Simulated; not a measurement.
## Cost of a DFT run on Ta₂C

```yaml
crystal:
  lattice:
    - [3.1264702139, 0.0, 0.0]
    - [-1.5632351069, 2.7076026294, 0.0]
    - [0.0, 0.0, 4.9791585706]
  atoms:
    - { symbol: Ta, position: [0.3333333333, 0.6666666667, 0.2535209471] }
    - { symbol: Ta, position: [0.6666666667, 0.3333333333, 0.7464790529] }
    - { symbol: C, position: [0.0, 0.0, 0.0] }
kpoints:
  mp_grid: { grid: [17, 17, 10] }
scf:
  occupations: { method: fermi_dirac, width: 0.05 }
hamiltonian:
  xc: pbe
  pseudopotentials: { kind: paw }
output:
  forces: true
  stress: true
  populations: true
  efg: { quadrupole_moments_barn: { Ta: 3.17 }, contact_densities: true }
relax:
  f_tol: 0.02
  max_steps: 60
```

```sh
dft run input.yaml --threads 1 --pin off --max-ram 3072MiB --backend cpu --events-out ev --progress --plain --runs-dir out
```

It runs on 1 thread of Intel Xeon Platinum 8259CL CPU @ 2.50GHz (Skylake/Cascade Lake) (x86_64; 16 cores open to the job, memory cap 3.0 GiB, no GPU), a shared host with a load of 0.7 a core.

Task: How much time and memory should be set aside?

Result: About 33 s of wall time (33 s of CPU time) and 0.63 GiB. The run holds 30 valence electrons in 19 bands, about 833 plane waves a k-point and 294 irreducible k-points, and took 16 SCF iterations, over 3 ionic steps. Times on a shared host vary by tens of per cent.
